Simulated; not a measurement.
A crystal relaxed with r2SCAN has space group Pm (No. 6) and a = 5.691 Å, b = 4.086 Å, c = 7.143 Å, β = 90.0°.

| atom | site | x | y | z |
| --- | --- | --- | --- | --- |
| Y | 1a | 0.0210 | 0.0000 | 0.3349 |
| Xx | 1b | 0.0261 | 0.5000 | 0.8339 |
| Xx | 1b | 0.5306 | 0.5000 | 0.1706 |
| Xx | 1a | 0.5275 | 0.0000 | 0.6600 |
| N | 1a | 0.6225 | 0.0000 | 0.3325 |
| N | 1b | 0.5958 | 0.5000 | 0.8333 |
| N | 1b | 0.0898 | 0.5000 | 0.1812 |
| N | 1a | 0.0867 | 0.0000 | 0.6535 |

With r2SCAN the valence top lies at D and the conduction bottom at Γ, 1.76 eV higher; the smallest vertical gap, at D, is 2.00 eV. With HSE06 the valence top lies at D and the conduction bottom at Γ, 2.42 eV higher; the smallest vertical gap, at D, is 2.69 eV. With PBE the valence top lies at D and the conduction bottom at Γ, 1.41 eV higher; the smallest vertical gap, at Γ, is 1.69 eV. Meshes: r2SCAN 4×6×4, HSE06 4×4×2, PBE 4×6×4.

Q: Which element is Xx?
A. La
B. Lu
C. Sc

A: A. Xx is La: La3YN4 as one 8-atom ordering (Pm) on the wurtzite lattice. Around Y lie 4 N at 2.27–2.35 Å; around La lie 4 N at 2.44–2.51 Å; around La lie 4 N at 2.41–2.51 Å; around La lie 4 N at 2.40–2.51 Å; around N lie 1 Y at 2.27 Å and 3 La at 2.40–2.41 Å; around N lie 4 La at 2.42–2.45 Å; around N lie 2 Y at 2.35 Å and 2 La at 2.51 Å; around N lie 1 Y at 2.31 Å and 3 La at 2.44–2.51 Å.

Note: simulated data, non-magnetic, for a generated structure that need not be the stable one.

Spin-orbit coupling is left out.

The meshes of the hybrids are coarse, so their gaps aren't converged to the digits shown.

Run times: 6 timed runs behind this (inputs of 8 atoms) needed 19 s to 3.1 min of wall time each (median 1.9 min), on 4 threads of Arm Neoverse V1. Of these: PBE band structure, 19 s; r2SCAN single point, 21 s; PBE relaxation, 99 s; r2SCAN relaxation, 2.1 min; HSE06 single point, 3 min. This isn't a like-for-like benchmark. The hosts were shared, so the times are rough. The program was a development build.
